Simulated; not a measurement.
**Is this CdO structure a true minimum?**

The cell was reached from a generator's guess, though it ends in a space group that the Crystallography Open Database lists for this formula.

Theory: DFT PBE, scalar-relativistic, plane waves, PAW. Cutoff 420 eV; k points 20×20×20 on the computed 2-atom cell (Γ-centred); Gaussian smearing, width 0.10 eV; no spin polarisation.

The cell below (2 atoms, space group Fm-3m (No. 225)) is relaxed within its symmetry.

```
Cd O
1.0
     0.00000    2.38399    2.38399
     2.38399    0.00000    2.38399
     2.38399    2.38399    0.00000
Cd O
1 1
Direct
  0.50000 0.50000 0.50000
  0.00000 0.00000 0.00000
```

For the test a repeat of it with 4 atoms (edges 3.37, 3.37, 5.84 Å) was strained at random (σ = 1.5 % a component), the atoms were moved at random (σ = 0.10 Å), and all was relaxed again on a coarse 8×8×8 mesh (in the run’s order of axes) with 0.20 eV smearing, with no symmetry imposed.

**Question.** What happens?

**Answer.** It returns, within 1 meV/atom of the unmoved cell on that mesh and with the same symmetry when read at 0.1 Å. No instability shows in this cell; modes of other wave vectors, which need another repeat, aren't tested.

Wall-clock times, where recorded: PBE single point (4 atoms), 2.2 s; PBE cell relaxation (2 runs, 2 to 4 atoms), 7 to 89 s each. They ran on one thread of Intel Xeon 6975P-C (Granite Rapids). Each time covers all that its run computed. The hosts were shared with other jobs. The program was a development build.
